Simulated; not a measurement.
Theory: DFT PBE, scalar-relativistic, plane waves, PAW. All cells share a 420 eV cutoff and Γ-centred k meshes spaced at most about 0.3 Å⁻¹ (about 0.25 or finer for metals, 2π included). No spin polarisation.

Each guess is relaxed in cell and atoms at zero pressure, on a coarse mesh first where it starts far from rest and then on a converged one. The steps can't lower the symmetry of the start, but it can rise. Energies are static (0 K, no zero-point motion).

Two unrelaxed guesses for MoW:

A.

```yaml
crystal:
  lattice:
    - [1.46150, 0.84380, 4.77324]
    - [-1.46150, 0.84380, 4.77324]
    - [0.00000, -1.68760, 4.77324]
  atoms:
    - { symbol: Mo, position: [0.00000, 0.00000, 0.00000] }
    - { symbol: W, position: [0.50000, 0.50000, 0.50000] }
```

B.

```yaml
crystal:
  lattice:
    - [3.28096, 0.00000, 0.00000]
    - [0.00000, 3.28096, 0.00000]
    - [0.00000, 0.00000, 3.28096]
  atoms:
    - { symbol: Mo, position: [0.00000, 0.00000, 0.00000] }
    - { symbol: W, position: [0.50000, 0.50000, 0.50000] }
```

Task: Where do they end, and which end is lower?

Result: B ends lower, by 0.40 eV/atom. A: R-3m at 17.7 Å³/atom → R-3m (CuPt (L1_1) type) at 16.4 Å³/atom; B: Pm-3m at 17.7 Å³/atom → Pm-3m (caesium chloride type) at 16.0 Å³/atom. Counting all near atoms (those within 1.25 times the shortest distance at each site; a plus sign parts nearer from farther groups), the end of A has Mo 6+6, W 6+6 and the end of B has Mo 8+6, W 8+6. End of A. Conventional cell: a = 3.002 Å, c = 12.610 Å. Mo is surrounded by 6 W at 2.72 Å and 6 Mo at 3.00 Å; around W lie 6 Mo at 2.72 Å and 6 W at 3.00 Å. End of B. Conventional cell: a = 3.172 Å. Mo has 8 W at 2.75 Å and 6 Mo at 3.17 Å; W has 8 Mo at 2.75 Å and 6 W at 3.17 Å.

Cells without such a test can be saddle points. Shaken at random and relaxed again, the end of B came back. These runs have no spin–orbit coupling, which can matter for W.
